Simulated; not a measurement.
## Formation energy of NiAs-type LuSb

Method: PBE, scalar-relativistic; no spin polarisation; PAW, 420 eV, Γ-centred 8×8×6 mesh, 0.05 eV Gaussian smearing. The datasets are the program's generated set soft_2.

This is a trial structure: such lanthanide and actinide compounds mostly take the rock-salt structure.

It takes space group P6_3/mmc (No. 194, hexagonal). Conventional cell: a = 4.300 Å, b = 4.300 Å, c = 7.245 Å, α = 90.00°, β = 90.00°, γ = 120.00°. Around Lu (site symmetry -3m) lie 6 Sb at 3.07 Å. Sb (site symmetry -6m2) has 6 Lu at 3.07 Å as nearest neighbours. (Neighbours are counted to 15 % beyond the shortest distance.)

The elements were computed in their standard states with the same datasets, cutoff and functional. Absolute energies hang on the potentials; compare differences alone.

Energy of the relaxed cell (4 atoms, smearing extrapolated to zero): -42437.712 eV. Elements, in eV/atom: Lu -14732.426, Sb -6484.489.

Q: What is the formation energy?

A: [-42437.712 − (2 × -14732.426 + 2 × -6484.489)] / 4 = -0.97 eV/atom, or -94 kJ per mole of atoms.

The value is for 0 K, without zero-point energy. A negative value shows stability against the elements alone, not against other compounds or structures.

Bader charges against formal ones: Lu +1.56 (+3), Sb −1.56 (−3). The cations give up 52 % of the formal charge; Bader charges stay under formal ones because the anions' density reaches into the cations' basins, the more so the higher the formal charge and the softer the anion.

Formal charges Lu³⁺, Sb³⁻ balance and leave closed shells on every ion, yet the run finds no gap: the anions' valence bands overlap the cations' empty bands by 1.1 eV on the mesh. A better functional would shrink the overlap, but with one this large it would likely leave a semimetal or metal.

For elements this heavy, spin–orbit coupling would shift levels and gaps; it isn't included here.

The PBE single point behind this (4 atoms in its input) took 50 s of wall time on 2 threads of Arm Neoverse V2, with a peak memory of 0.75 GiB. Command: `dft run input.yaml --threads 2 --pin off --max-ram 2662MiB --backend cpu --events-out ev --progress --plain --runs-dir out`. The host was shared, so the time is rough. The program was a development build.
